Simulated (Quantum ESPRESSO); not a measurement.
**Al2P: zone-centre phonons under several settings**

```
CELL_PARAMETERS angstrom
2.52104 -1.69577 0.00000
2.52104 1.69577 0.00000
-0.48326 0.00000 5.01887
ATOMIC_POSITIONS crystal
Al 0.75000 0.75000 0.75000
Al 0.25000 0.25000 0.25000
P 0.50000 0.50000 0.00000
```

The cell was built by a generator and needn't be a form met in nature.

All runs used Quantum ESPRESSO 7.5; potentials SPMS 1.0 PBE; k mesh 6 × 6 × 4; relaxed cell; no spin polarisation; cutoff 544 eV; occupations cold, width 0.2 eV.

```csv
level,volume (Å³/atom),lowest optical mode without the field (cm⁻¹),highest optical mode without the field (cm⁻¹)
PBE,17.86,204,368
PBE+D2,?,?,?
PBE+D3(BJ),17.15,219,408
rPW86PBE+rVV10,18.50,189,345
```

Question: What stands in the row left open?

Answer: Volume 17.25 Å³/atom; lowest optical mode without the field 214 cm⁻¹; highest optical mode without the field 404 cm⁻¹.

Caveats: all runs use coarse meshes; the mesh is thin for the phonons of a metal; the volume moved by over 15 % at a fixed basis, so the end points are rough; the cell relaxed to another space group than the one typed; pairwise dispersion overbinds metals, which lowers pressure and volume (some runs); the layers were relaxed without a dispersion term, so their spacing and the soft interlayer modes are unreliable (some runs); the potentials were made for another functional, which shifts forces and pressure (some runs).

For the row left open. Caveat: the k mesh is coarse (spacing up to 0.37 Å⁻¹), so the values aren't converged; the mesh is thin for the phonons of a metal; the volume moved by over 15 % at a fixed basis, so the end points are rough; the cell relaxed to another space group than the one typed; pairwise dispersion overbinds metals, which lowers pressure and volume.

Time and hardware: 4 timed runs behind this needed 16 to 23 min of wall time each, on one thread of Intel Xeon at 2.5 GHz (Skylake/Cascade Lake). Of these: PBE+D2 phonon run, 16 min; PBE phonon run, 23 min. Each time covers all that its run computed. The hosts were shared with other jobs.
